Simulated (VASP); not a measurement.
The system is SnGeTe3.

```xyz
5
Lattice="4.1500 0.0000 0.0000 -2.0750 3.5940 0.0000 0.0000 0.0000 9.6500" Properties=species:S:1:pos:R:3 pbc="T T T"
Sn    0.0000    0.0000    3.5705
Ge    0.0000    2.3960    0.0000
Te    0.0000    2.3960    5.2110
Te    2.0750    1.1980    1.6984
Te    0.0000    0.0000    7.9516
```

The cell was built by a generator and needn't be a form met in nature.

| Quantity | Value |
| --- | --- |
| Program | VASP 6.6.1 |
| Task | relaxation of cell and atoms |
| Functional | PBE |
| Potentials or basis | VASP PAW PBE potentials, release 64 (Sn_d, Ge_d, Te) |
| Cutoff | 520 eV |
| k mesh | 4 × 4 × 2 |
| Occupations | gaussian, width 0.15 eV |
| Spin | no spin polarisation |

At the start: pressure 2.8 GPa; volume 28.79 Å³/atom.

Task: How do energy, volume and symmetry change on relaxing?

Result: Over 19 steps the energy falls by 44.6 meV/atom and the volume is 30.59 Å³/atom (+6.3 %); space group P3m1 (No. 156, to 0.05 Å).

Step by step:
```csv
step,energy change (eV),largest force (eV/Å),pressure (GPa),volume (Å³)
1,0.0000,1.1319,2.83,143.93
2,-0.1507,0.7374,-0.68,154.78
3,-0.1503,0.7042,-1.87,156.05
4,-0.1509,0.7537,-0.54,155.08
5,-0.1508,0.7191,-1.36,155.56
6,-0.1509,0.7425,-0.88,155.32
7,-0.2055,0.3474,-0.61,153.88
8,-0.2188,0.1251,-0.17,152.83
9,-0.2188,0.1286,-0.10,152.76
10,-0.2198,0.0844,0.51,152.26
11,-0.2197,0.1127,0.12,152.37
12,-0.2198,0.0981,0.09,152.29
13,-0.2198,0.1003,0.26,152.27
14,-0.2214,0.0931,-0.42,153.05
15,-0.2212,0.1114,0.21,152.94
16,-0.2213,0.0972,0.19,153.00
17,-0.2213,0.0878,0.01,153.03
18,-0.2219,0.0822,0.07,153.00
19,-0.2231,0.0726,0.19,152.94
```

Final structure:
```xyz
5
Lattice="4.2640 0.0000 0.0000 -2.1320 3.6927 0.0000 0.0000 0.0000 9.7131" Properties=species:S:1:pos:R:3 pbc="T T T"
Sn   -2.1320    3.6927    3.5871
Ge    0.0000    2.4618    9.5611
Te    0.0000    2.4618    5.2809
Te    2.1320    1.2309    1.7223
Te   -2.1320    3.6927    8.1137
```

Caveat: the k mesh is coarse (spacing up to 0.44 Å⁻¹), so the values aren't converged.

Timing: the PBE cell relaxation behind this (5 atoms in its input) took 2 min of wall time on one MPI rank of Intel Xeon Platinum 8488C (Sapphire Rapids). Launch command: `mpirun -np 1 vasp_std > vasp.out`. The host was shared with other jobs, which can slow a run.
